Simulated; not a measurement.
# ThSi2 (AlB2 type): a single-point run

Aim: a sound single-point run of ThSi2 (AlB2 type). The structure is shown as the input types it.

Program: an electronic-structure code. Level of theory: DFT PBE, scalar-relativistic, plane waves, PAW. These are calculated values, not measurements.

2 further runs of the same task are left out: 2 set aside as unsound or not needed.

## 1. Starting point

The structure is hexagonal, space group P6/mmm (No. 191). The conventional cell has a = 4.125 Å, b = 4.125 Å, c = 4.165 Å, α = 90.00°, β = 90.00°, γ = 120.00°. Th (site symmetry 6/mmm) has 12 Si at 3.16 Å as nearest neighbours. Si (site symmetry -6m2) has 3 Si at 2.38 Å and 6 Th at 3.16 Å as nearest neighbours.

As a file:

```cif
data_structure
_symmetry_space_group_name_H-M 'P6/mmm'
_symmetry_Int_Tables_number 191
_cell_length_a 4.1251
_cell_length_b 4.1251
_cell_length_c 4.1649
_cell_angle_alpha 90.000
_cell_angle_beta 90.000
_cell_angle_gamma 120.000
_cell_volume 61.38
loop_
_atom_site_label
_atom_site_type_symbol
_atom_site_symmetry_multiplicity
_atom_site_Wyckoff_symbol
_atom_site_fract_x
_atom_site_fract_y
_atom_site_fract_z
_atom_site_occupancy
Th1 Th 1 a 0.00000 0.00000 0.00000 1
Si1 Si 2 d 0.33333 0.66667 0.50000 1
```

## 2. Input and run

File input.yaml:

```yaml
crystal:
  lattice:
    - [4.125075496717, -2.886762460887e-11, 0.0]
    - [-2.062537748333, 3.5724201727, 0.0]
    - [0.0, 0.0, 4.1649437092]
  atoms:
    - { symbol: Th, position: [0.0, 0.0, 0.0] }
    - { symbol: Si, position: [0.3333333333333, 0.6666666666667, 0.5] }
    - { symbol: Si, position: [0.6666666666667, 0.3333333333333, 0.5] }
basis:
  ecutwfc: "30 meV"
  ecutrho_ratio: 4
kpoints:
  mp_grid: { grid: [10, 10, 8] }
hamiltonian:
  xc: pbe
scf:
  occupations: { method: gaussian, width: 0.05 }
  max_iter: 50
output:
  forces: true
  stress: true
```

On the command line:

```
$ dft run input.yaml --threads 2 --pin off --max-ram 2662MiB --backend cpu --events-out ev --progress --plain --runs-dir out
```

The log of the run:

```text
Error: inconsistent input (basis.ecutwfc, kpoints): the smallest per-k basis holds n_pw = 0 plane waves (k-point 1, counted from 0 among those solved) but the deck needs at least 11 band(s) per channel, and no run solves more bands than the smallest per-k basis has plane waves; raise basis.ecutwfc until the smallest per-k basis, which caps the automatic band count, holds at least 11 plane waves
```

Run time: 0.06 s. Hardware: 2 threads, shared host; peak memory 0.1 GiB.

## 3. What went wrong

The run ended at the input check. Its message: «inconsistent input (basis.ecutwfc, kpoints): the smallest per-k basis holds n_pw = 0 plane waves (k-point 1, counted from 0 among those solved) but the deck needs at least 11 band(s) per channel ...»

The suspect setting: basis.ecutwfc is 30 meV. A slip in the unit of the value. At this value the smallest basis holds 0 plane waves, fewer than the 11 bands to be solved.

The cure: set basis.ecutwfc to 420.

## 4. Again, with the input mended

Besides the cure, the input differs in scf.max_iter, kpoints.band_path, scf.n_extra_bands, output requests.

File input.yaml:

```yaml
crystal:
  lattice:
    - [4.1250754967, 0.0, 0.0]
    - [-2.0625377483, 3.5724201727, 0.0]
    - [0.0, 0.0, 4.1649437092]
  atoms:
    - { symbol: Th, position: [0.0, 0.0, 0.0] }
    - { symbol: Si, position: [0.3333333333, 0.6666666667, 0.5] }
    - { symbol: Si, position: [0.6666666667, 0.3333333333, 0.5] }
basis:
  ecutwfc: 420
  ecutrho_ratio: 4
kpoints:
  mp_grid: { grid: [10, 10, 8] }
  band_path:
    path:
      - [[0.0, 0.0, 0.0], [0.5, 0.0, 0.0], [0.33333333, 0.33333333, 0.0], [0.0, 0.0, 0.0], [0.0, 0.0, 0.5], [0.5, 0.0, 0.5], [0.33333333, 0.33333333, 0.5], [0.0, 0.0, 0.5]]
      - [[0.5, 0.0, 0.5], [0.5, 0.0, 0.0]]
      - [[0.33333333, 0.33333333, 0.5], [0.33333333, 0.33333333, 0.0]]
    npoints: 14
hamiltonian:
  xc: pbe
scf:
  occupations: { method: gaussian, width: 0.05 }
  n_extra_bands: 13
output:
  forces: true
  stress: true
  eigenvalues: true
  populations: true
  hubbard: { sites: [{ species: Th, l: f }] }
  dos: { projected: true, de: 0.02, nscf_kmesh: { grid: [15, 15, 12] } }
  bader: true
  write_density: true
  write_potential: true
  elf: true
  volumetric_format: npy
```

On the command line:

```
$ dft run input.yaml --threads 2 --pin off --max-ram 2662MiB --backend cpu --events-out ev --progress --plain --runs-dir out
```

Excerpt of the output:

```text
[...]
Basis set: ecut = 420 eV, 1189 PW (Γ), exchange–correlation on 60×60×60 points (8 copies of the dense FFT grid, shifted against one another)
[...]
k-points: 70 of 800
[...]
SCF iter   1: F=—  HF=-14507.144571 eV  |F-HF|=—  |Δ(HF+E_count)|=         —  Δρ=3.20e-3  dr2=7.48e-3  ethr=1.77e-3  ⟨swp⟩=5.1  Hψ=8113  notcnv=0  defer=14
preconditioner: auto → none  [insulator: Δε(μ)=0.090 eV  Ē_g=12.005 eV  σ=0.050 eV  W_gap=0.55  n_scr=8 (ndim 8)  ℏωp=20.1 eV  f_vac=0.000  D(μ)=1.48/eV (n_scr^D=8)  ε∞_Penn≈3.8]
SCF iter   2: F=—  HF=-14507.142744 eV  |F-HF|=—  |Δ(HF+E_count)|=   1.83e-3  Δρ=1.42e-3  dr2=7.84e-4  ethr=3.74e-5  ⟨swp⟩=1.9  Hψ=2594  notcnv=0  defer=111
[...]
SCF iter   5: F=-14507.142787 eV  HF=-14507.142787 eV  |F-HF|=4.07e-8  |Δ(HF+E_count)|=   5.49e-7  Δρ=6.87e-6  dr2=5.78e-8  ethr=3.51e-9  ⟨swp⟩=2.7  Hψ=1910  notcnv=0  defer=111
SCF iter   6: F=-14507.142787 eV  HF=-14507.142787 eV  |F-HF|=1.51e-10  |Δ(HF+E_count)|=   9.46e-9  Δρ=1.19e-6  dr2=4.83e-10  ethr=2.89e-10  ⟨swp⟩=10.6  Hψ=9918  notcnv=0
[...]
SCF converged after 6 iterations
Free energy (F): -14507.142787 eV
[...]
E sigma→0 (E₀):  -14507.141893 eV
[...]
Fermi energy:    13.211637 eV
[...]
  P = ⅓ Tr σ = -0.0273 GPa (-0.273 kbar)
[...]
```

It took 15 s on 2 threads of an x86-64 CPU, shared host; peak memory 0.47 GiB.

Density in a lattice plane of the grid's cell (edges 4.13 and 4.13 Å, at 0.500 of the third edge), which holds Si.

Ten even steps from '0' (0.07 e/Å³) to '9' (0.46 e/Å³):
```
111123456899997653221111
111234568999987643221111
112345678888887643221111
223456776556777643222112
334677642224677643322222
456776410024787654433334
678875200136887665555555
789974211368998777666677
999975435789999887778888
999987667999999976678999
988887778899998753457999
777666677789986311247998
655555556678863100257887
443333445678742001467765
322222334677642224677643
221122234677765567765432
111112234678888887654321
111112234678999986543211
111112235679999865432111
111112345789998754321111
```
Columns run along the first of these edges and rows up along the second, over one cell in 24 and 20 even steps from the bottom left corner. Atoms in the plane (fractional): Si at (0.33, 0.67), Si at (0.67, 0.33).

ELF in the same plane.

Ten even steps from ' ' (0.24) to '@' (0.77):
```
      ..::==++**%%@@@@@@@@@@%%##**++--::..      
    ..::==++**##%%%%@@@@@@%%%%##**==--::..      
..::--==++**####**********######**==--::........
::--==********==::::::::==++####**++--::::::::::
==++**####++--..        --++####**++==----------
**######**--    ::..  ..==**%%##****++++++++++++
##%%%%##++::  ::--....--**%%%%%%####**********##
@@@@@@##==..  ......--**%%@@@@%%%%##########%%%%
@@@@@@##==::    ..==**%%@@@@@@@@%%********%%@@@@
@@@@@@##++------++##@@@@@@@@@@##++------++##@@@@
@@@@@@%%********%%@@@@@@@@%%**==..    ::==##@@@@
@@%%%%##########%%%%@@@@%%**--......  ..==##@@@@
####**********####%%%%%%**--....--::  ::++##%%%%
**++++++++++++****##%%**==..  ..::    --**######
==----------==++**####++--        ..--++####**++
::::::::::::--++**####++==::::::::==********==--
..........::--==**######**********####**++==--::
        ..::--==**##%%%%@@@@@@%%%%##**++==::..  
        ..::--++**##%%@@@@@@@@@@%%**++==::..    
        ..::==++##%%@@@@@@@@@@%%##++==::..      
```
Columns run along the first of these edges and rows up along the second, over one cell in 24 and 20 even steps from the bottom left corner. Atoms in the plane (fractional): Si at (0.33, 0.67), Si at (0.67, 0.33).

Both are smooth fields of the valence electrons: close to the nuclei they are not physical.

Outside the cores ELF peaks at 0.83 beside Si, off the lines to its neighbours, 1.1 Å from Si; 0.77 on the Si–Si line, 1.0 Å from Si.

## 5. What came out

| quantity | value |
| --- | --- |
| first try | refused |
| cause | wrong unit |
| second try | converged, 6 SCF cycles |
| energy (zero set by the potentials) | -14507.1428 eV |
| pressure | -0.03 GPa |
| gap on the mesh | none (metal on this mesh) |
| largest force | 0.000 eV/Å |

What this shows: The second try converges in 6 SCF cycles.
